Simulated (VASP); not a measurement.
# Ni: self-consistent run

Ni, I4/mmm (no. 139), 1 atom in the cell. LDA; PAW potentials Ni (LDA set).

What the run is for: stress.

## Input

INCAR:
```
SYSTEM = Ni
GGA = CA
ISPIN = 2
MAGMOM = 1
LORBIT = 11
ISMEAR = 1
SIGMA = 0.05
LWAVE = .FALSE.
LCHARG = .FALSE.
ISIF = 2
PREC = Accurate
LASPH = .TRUE.
LREAL = .FALSE.
ALGO = Normal
EDIFF = 1E-8
NELM = 200
GGA_COMPAT = .FALSE.
ENCUT = 710
LMAXMIX = 4
KPAR = 4
NBANDS = 25
ADDGRID = .FALSE.
```

KPOINTS:
```
Automatic mesh
0
Gamma
  26 26 26
  0 0 0
```

POSCAR:
```
Ni
1.0
   -1.3837154700      1.3837154700      1.4044712020
    1.3837154700     -1.3837154700      1.4044712020
    1.3837154700      1.3837154700     -1.4044712020
Ni
1
Direct
    0.0000000000      0.0000000000      0.0000000000
```

Commands:
```
cat potpaw_LDA.64/Ni/POTCAR > POTCAR
mpirun -np 4 vasp_std > vasp.out
```

## Result

- Pressure (GPa): -13.34
- Magnetisation (muB): 0.516
- Gap on the mesh (eV): 0.000
- Fermi level (eV): 9.054

VASP 6.6.1 took 385 s on 4 cores (Intel Xeon Platinum 8259CL @ 2.50GHz (Skylake/Cascade Lake)), a shared host.
